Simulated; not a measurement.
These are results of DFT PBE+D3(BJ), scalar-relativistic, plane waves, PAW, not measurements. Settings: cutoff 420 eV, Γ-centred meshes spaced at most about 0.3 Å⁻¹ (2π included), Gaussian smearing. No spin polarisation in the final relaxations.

Temperature and zero-point effects are left out.

Two forms of SiO2 were relaxed alike.

A.

```yaml
crystal:
  lattice:
    - [2.82601, 0.00000, 0.00000]
    - [0.00000, 2.82601, 0.00000]
    - [0.00000, 0.00000, 4.21535]
  atoms:
    - { symbol: Si, position: [0.00000, 0.00000, 0.00000] }
    - { symbol: O, position: [0.00000, 0.50000, 0.20356] }
    - { symbol: O, position: [0.50000, 0.00000, 0.79644] }
```

B.

```yaml
crystal:
  lattice:
    - [1.46333, 0.84485, 4.19833]
    - [-1.46333, 0.84485, 4.19833]
    - [0.00000, -1.68971, 4.19833]
  atoms:
    - { symbol: Si, position: [0.12115, 0.12115, 0.12115] }
    - { symbol: O, position: [0.00080, 0.00080, 0.00080] }
    - { symbol: O, position: [0.50492, 0.50492, 0.50492] }
```

**Question.** Which would you expect to be lower, and how large is the difference?

**Answer.** A is lower, by 0.92 eV/atom. A has space group P-4m2 (No. 115), 11.2 Å³/atom and a gap of 5.09 eV on its mesh; B has space group R3m (No. 160), 10.4 Å³/atom and a gap of 0.10 eV. Counting O atoms around Si (those within 1.25 times the shortest such distance or 1.15 times the sum of covalent radii; a plus sign parts nearer from farther groups), A has Si 4 and B has Si 1+3. In A, Si has 4 O at 1.65 Å; O has 2 Si at 1.65 Å. In B, Si has 1 O at 1.52 Å and 3 O at 1.81 Å; O on its first site is surrounded by 1 Si at 1.52 Å; O on its second site has 3 Si at 1.81 Å. Both come from invented guesses. The part of the Crystallography Open Database at hand lists SiO2 in space groups No. 1, 3, 5, 6, 7 and others; no cell shown has one of them.

Kohn–Sham gaps at this level usually fall short of measured ones. Cells relaxed within their symmetry can be saddle points.

Time and hardware: of two of the runs behind this (PBE+D3(BJ) cell relaxation; inputs of 3 atoms), the shorter took 8.1 s of wall time and the longer 32 s, on one thread of AMD EPYC 7R43 (Zen 3). Launch command: `dft run input.yaml --threads 1 --pin off --max-ram 2560MiB --backend cpu --events-out ev --progress --plain --runs-dir out`. The hosts were shared, so the times are rough. The program was a development build.
